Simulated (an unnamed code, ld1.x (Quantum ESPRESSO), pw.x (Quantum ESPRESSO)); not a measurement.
## What a changed setting does to a pw.x run (diamond Mg)

Potential: norm-conserving Troullier–Martins (Kleinman–Bylander form), ld1.x (Quantum ESPRESSO) 7.5, LDA (PW92); core [Ne], reference 3s2 3p0; waves: 3s (bound): rc 1.62 bohr; 3p (bound, empty): rc 2.08 bohr; 3d channel at 0.45 Ry: rc 2.14 bohr; local part: the d channel; core correction: none.

The reference run (k-mesh 8³, cutoffs 60/240 Ry, Fermi–Dirac 0.01 Ry, mixing_beta 0.4, conv_thr 1e-9, no spin) gives -0.17 GPa at 37.617 Å³/atom, where all-electron LAPW gives -0.01 GPa. This run, with its own iteration cap, changes ecutwfc (ecutrho with it) to 5, a wrong or extreme entry chosen on purpose.

```
&control
  calculation='scf', prefix='x', pseudo_dir='./', outdir='./tmp', tstress=.true., disk_io='none'
/
&system
  ibrav=0, nat=2, ntyp=1, ecutwfc=5, ecutrho=20, nbnd=9,
  occupations='smearing', smearing='fd', degauss=0.01
/
&electrons
  conv_thr=1e-09, mixing_beta=0.4, electron_maxstep=70
/
ATOMIC_SPECIES
Mg 1.0 Mg.UPF
CELL_PARAMETERS angstrom
  0.00000000 3.35064219 3.35064219
  3.35064219 0.00000000 3.35064219
  3.35064219 3.35064219 0.00000000
ATOMIC_POSITIONS crystal
Mg 0.0000 0.0000 0.0000
Mg 0.2500 0.2500 0.2500
K_POINTS automatic
8 8 8 0 0 0
```

```bash
pw.x < Mg.scf.in > Mg.scf.out
```

Problem. How does the run end?

Solution. It converges in 7 iterations; the free energy moves by +408.8 meV/atom and the pressure by -1.38 GPa. The result is not a property of the crystal.

```
Message from routine setup:
     using ibrav=0 with symmetry is DISCOURAGED, use correct ibrav instead
     lattice parameter (alat)  =       8.9545  a.u.
     unit-cell volume          =     507.7042 (a.u.)^3
     number of electrons       =         4.00
     number of Kohn-Sham states=            9
     kinetic-energy cutoff     =       5.0000  Ry
     charge density cutoff     =      20.0000  Ry
     scf convergence threshold =      1.0E-09
     Exchange-correlation= PW
     number of k points=    29  Fermi-Dirac smearing, width (Ry)=  0.0100
     iteration #  1     ecut=     5.00 Ry     beta= 0.40
     total energy              =      -3.42261360 Ry
     estimated scf accuracy    <       0.00918496 Ry
     iteration #  2     ecut=     5.00 Ry     beta= 0.40
     total energy              =      -3.42323617 Ry
     estimated scf accuracy    <       0.00282033 Ry
     iteration #  3     ecut=     5.00 Ry     beta= 0.40
     total energy              =      -3.42339347 Ry
     estimated scf accuracy    <       0.00005294 Ry
     iteration #  4     ecut=     5.00 Ry     beta= 0.40
     total energy              =      -3.42339524 Ry
     estimated scf accuracy    <       0.00000135 Ry
     iteration #  5     ecut=     5.00 Ry     beta= 0.40
     total energy              =      -3.42339533 Ry
     estimated scf accuracy    <       0.00000002 Ry
     iteration #  6     ecut=     5.00 Ry     beta= 0.40
     total energy              =      -3.42339533 Ry
     estimated scf accuracy    <          7.3E-09 Ry
     iteration #  7     ecut=     5.00 Ry     beta= 0.40
     the Fermi energy is     0.8320 ev
!    total energy              =      -3.42339533 Ry
     estimated scf accuracy    <          4.6E-11 Ry
     smearing contrib. (-TS)   =      -0.00549664 Ry
     The total energy is F=E-TS. E is the sum of the following terms:
     one-electron contribution =       1.41919102 Ry
     hartree contribution      =       0.09839696 Ry
     xc contribution           =      -1.53247241 Ry
     ewald contribution        =      -3.40301427 Ry
     convergence has been achieved in   7 iterations
          total   stress  (Ry/bohr**3)                   (kbar)     P=      -15.44
     Message from routine punch:
     Nothing written, as per user request (disk_io='none')
```

The run took about 0.4 s on one core of a shared host (Neoverse-V1, 32 threads, 247 GiB, load 30).
